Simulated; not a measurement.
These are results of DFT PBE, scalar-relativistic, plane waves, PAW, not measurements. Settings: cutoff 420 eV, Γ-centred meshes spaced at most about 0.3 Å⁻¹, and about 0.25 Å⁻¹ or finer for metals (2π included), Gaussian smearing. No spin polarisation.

Each guess is relaxed in cell and atoms at zero pressure, on a coarse mesh first where it starts far from rest and then on a converged one. The steps can't lower the symmetry of the start, but it can rise. Energies are static (0 K, no zero-point motion).

Two unrelaxed guesses for Al₃SiPd₂:

A.

```yaml
crystal:
  lattice:
    - [2.60250, -4.37066, 0.00000]
    - [2.60250, 4.37066, 0.00000]
    - [0.00000, 0.00000, 4.03822]
  atoms:
    - { symbol: Al, position: [0.66109, 0.33891, 0.00000] }
    - { symbol: Al, position: [0.33891, 0.66109, 0.00000] }
    - { symbol: Al, position: [0.50000, 0.50000, 0.50000] }
    - { symbol: Si, position: [0.00000, 0.00000, 0.00000] }
    - { symbol: Pd, position: [0.50000, 0.00000, 0.50000] }
    - { symbol: Pd, position: [0.00000, 0.50000, 0.50000] }
```

B.

```yaml
crystal:
  lattice:
    - [4.07740, 0.00000, 0.00000]
    - [-2.03870, 3.53114, 0.00000]
    - [0.00000, 0.00000, 6.07315]
  atoms:
    - { symbol: Al, position: [0.50000, 0.00000, 0.00000] }
    - { symbol: Al, position: [0.00000, 0.50000, 0.00000] }
    - { symbol: Al, position: [0.50000, 0.50000, 0.00000] }
    - { symbol: Si, position: [0.00000, 0.00000, 0.00000] }
    - { symbol: Pd, position: [0.00000, 0.00000, 0.31862] }
    - { symbol: Pd, position: [0.00000, 0.00000, 0.68138] }
```

Question: Do they relax into the same structure? If not, which is lower?

Answer: No. A ends lower, by 0.86 eV/atom. A: Cmmm at 15.3 Å³/atom → Cmmm at 17.0 Å³/atom; B: P6/mmm at 14.6 Å³/atom → P6/mmm at 28.3 Å³/atom. Counting Al or Pd atoms around Si (for each partner element, those within 1.25 times its shortest distance or 1.15 times the sum of covalent radii, where it is the nearest in units of that sum or under 1.3; a plus sign parts groups by distance over the sum of covalent radii; the shortest distance is added where it exceeds 1.18 times the sum of covalent radii), the end of A has Si 2+4 from 2.7 Å and the end of B has Si 2+6. End of A. Conventional cell: a = 5.407 Å, b = 8.745 Å, c = 4.320 Å. Al on a site of symmetry m2m is surrounded by 4 Pd at 2.61 Å, 2 Al at 2.71 Å, 1 Si at 2.74 Å, 2 Al at 2.92 Å, 2 Si at 3.16 Å and 1 Al at 3.27 Å; around Si lie 2 Al at 2.74 Å, 4 Al at 3.16 Å and 8 Pd at 3.36 Å; Pd is surrounded by 6 Al at 2.57–2.61 Å, 2 Pd at 2.70 Å and 4 Si at 3.36 Å; 1 more site not described. End of B. Conventional cell: a = 5.275 Å, c = 7.039 Å. Al is surrounded by 4 Al at 2.64 Å, 2 Si at 2.64 Å and 4 Pd at 3.43 Å; Si is surrounded by 2 Pd at 2.19 Å and 6 Al at 2.64 Å; Pd is surrounded by 1 Si at 2.19 Å, 1 Pd at 2.66 Å and 6 Al at 3.43 Å.

Ends held by symmetry can be saddle points. Neither end is the lowest form computed: that has space group P4mm (No. 99) and lies 206 meV/atom below the better end. Some candidate types were left out of the draw beforehand, so a known form may be missing.
